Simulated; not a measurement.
The elements of this relaxed trial crystal are hidden behind letters.

```
lattice vectors (Å)
   4.1852    0.0000    0.0000
  -2.0926    3.6245    0.0000
   0.0000    0.0000    8.5778
fractional positions
X 0.0000 0.0000 0.9678
X 0.0000 0.0000 0.3567
X 0.0000 0.0000 0.6529
Z 0.6667 0.3333 0.1429
Q 0.6667 0.3333 0.4714
Q 0.3333 0.6667 0.1948
Q 0.6667 0.3333 0.8535
```

Computed with DFT PBE, scalar-relativistic, plane waves, PAW. Cutoff 420 eV, Γ-centred 12×12×4 mesh (7-atom cell), Gaussian smearing of 0.10 eV, no spin polarisation.

| Item | Value |
| --- | --- |
| Space group | P3m1 (No. 156) |
| Conventional cell | a = 4.185 Å, c = 8.578 Å |
| Volume per atom | 18.59 Å³ |
| Density | 5.74 g/cm³ |
| Formation energy | −0.63 eV/atom |
| Gap on the 12×12×4 mesh of the 7-atom cell | 0 eV (a metal) |

Energies are uncorrected and count from the elements' standard states at the same level.

Problem. X is an s-block element of period 2, Z is a d-block element of period 6 and Q is a p-block element of period 4. Which elements are they?

Solution. X = Li, Z = Ir, Q = Se, so the formula is Li3IrSe3. Density times volume gives a mean mass of 5.74 × 18.59/1.6605 = 64.3 u per atom, and this set has 64.3 u. Around Li on its first site lie 3 Se at 2.61 Å, 1 Li at 2.70 Å, 3 Ir at 2.84 Å, 3 Se at 3.10 Å and 1 Li at 3.34 Å; around Ir lie 4 Se at 2.46–2.48 Å, 1 Se at 2.82 Å, 3 Li at 2.84 Å and 3 Li at 3.03 Å; Se on its first site has 3 Li at 2.61 Å, 1 Ir at 2.82 Å, 3 Li at 2.87 Å and 4 Se at 3.28–3.39 Å; 4 more sites not described. Other sets within the hints have nearly the same mass, so mass alone doesn't settle it; this one was computed.

Spin–orbit coupling, which can matter for Ir, is left out. Symmetry constrained the relaxation, so the result can be a saddle point.

Run times: of two of the runs behind this (PBE cell relaxation; inputs of 7 atoms), the shorter took 5.8 min of wall time and the longer 7.7 min, on one thread of Intel Xeon at 2.5 GHz (Skylake/Cascade Lake). Launch command: `dft run input.yaml --threads 1 --pin off --max-ram 2560MiB --backend cpu --events-out ev --progress --plain --runs-dir out`. The hosts were shared with other jobs. The program was a development build.
